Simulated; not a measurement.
## PdSb (zincblende structure)

The computed numbers are results of PBE, scalar-relativistic (no spin polarisation) in a plane-wave PAW code at 420 eV, Γ-centred 12×12×12 mesh, 0.05 eV Gaussian smearing. The datasets are the program's generated set soft_2.

```xyz
2
Lattice="0.0000 3.0085 3.0085 3.0085 0.0000 3.0085 3.0085 3.0085 0.0000" Properties=species:S:1:pos:R:3 pbc="T T T"
Pd    0.0000    0.0000    0.0000
Sb    1.5042    1.5042    1.5042
```

This is a trial structure; measured cells of the compound in the Crystallography Open Database are in space group P63/mmc.

The cell is relaxed to zero pressure at this level.

The cell has space group F-43m (read at 0.01 Å). In it the stress is 0.02, 0.02, 0.02, 0.00, 0.00, 0.00 GPa and the largest force component 0.000 eV/Å. Each change below starts from this cell, without further relaxation. Stress is in GPa, positive in compression, in the order xx, yy, zz, yz, xz, xy; energies are counted from the cell above and are free energies with the smearing's entropy, which match forces and stress in a metal.

What happens when atom 1 (Pd) is moved by 0.05 Å along y?

The energy changes by 9.3 meV per cell, and the force on it along the shift is -0.370 eV/Å (−F/u = 7.39 eV/Å²). Stress: 0.14, 0.02, 0.14, 0.00, 1.52, 0.00.
```tsv
atom	Fx (eV/Å)	Fy	Fz
Pd1	0.000	-0.370	0.000
Sb2	0.000	0.370	0.000
```
In a harmonic crystal the energy would rise by −½F·u = ½ × 7.39 × 0.05² eV = 9.2 meV, which matches.

What happens when atom 1 (Pd) is moved by 0.20 Å along z?

The energy changes by 144.1 meV per cell, and the force on it along the shift is -1.422 eV/Å (−F/u = 7.11 eV/Å²). Stress: 1.92, 1.92, 0.14, 0.00, 0.00, 6.19.
```
atom  Fx (eV/Å)     Fy      Fz
 Pd1      0.000  0.000  -1.422
 Sb2      0.000  0.000   1.422
```
In a harmonic crystal the energy would rise by −½F·u = ½ × 7.11 × 0.20² eV = 142.2 meV, which matches.

A single strain component, atoms carried along, gave the stress 0.76, 0.76, 0.69, 0.00, 0.00, 0.00. Which component, and about how large?

An engineering strain of -1 % in zz; the energy changes by 1.2 meV per cell.

What stress follows from an engineering strain of 3 % in xz, atoms carried along?

0.08, 0.02, 0.08, 0.00, -1.07, 0.00 GPa; the energy changes by 5.3 meV per cell.
```
atom  Fx (eV/Å)      Fy     Fz
 Pd1      0.000   0.308  0.000
 Sb2      0.000  -0.308  0.000
```
The change of the stress over the strain gives a clamped-atom stiffness of about 36 GPa for this component.
In a harmonic crystal the energy would rise by V(½Cε² − σ₀ε), with σ₀ the stress of the unstrained cell, = 5.5 meV, which matches.

All atoms and the cell are disturbed at random:
```xyz
2
Lattice="-0.0375 3.0282 2.9887 3.0071 -0.0275 2.9787 2.9746 2.9857 0.0050" Properties=species:S:1:pos:R:3 pbc="T T T"
Pd   -0.0244    0.0105   -0.0009
Sb    1.5104    1.4861    1.4940
```
Give the energy change, the stress and the forces.

15.8 meV per cell; stress 0.43, 0.57, 0.45, -1.66, 0.61, 0.67 GPa.
```tsv
atom	Fx (eV/Å)	Fy	Fz
Pd1	0.405	-0.147	-0.203
Sb2	-0.405	0.147	0.203
```

All atoms and the cell are disturbed at random:
```xyz
2
Lattice="0.0292 3.0453 2.9817 3.0679 -0.0239 3.0348 3.0060 3.0365 0.0380" Properties=species:S:1:pos:R:3 pbc="T T T"
Pd   -0.0054    0.0216    0.0145
Sb    1.5312    1.4929    1.4992
```
Give the energy change, the stress and the forces.

7.5 meV per cell; stress -0.84, -0.86, -0.97, -0.14, 0.23, 1.11 GPa.
```tsv
atom	Fx (eV/Å)	Fy	Fz
Pd1	0.023	-0.012	-0.294
Sb2	-0.023	0.012	0.294
```

For elements this heavy, spin–orbit coupling would shift levels and gaps; it isn't included here. The cell is a metal with an odd number of electrons, and spin polarisation wasn't tried.

Run times: 7 timed runs behind this (PBE single point; inputs of 2 atoms) needed 7.3 to 38 s of wall time each (median 17 s), on 2 threads of Arm Neoverse V1. Launch command: `dft run input.yaml --threads 2 --pin off --max-ram 2662MiB --backend cpu --events-out ev --progress --plain --runs-dir out`. The hosts were shared, so the times are rough. The program was a development build.
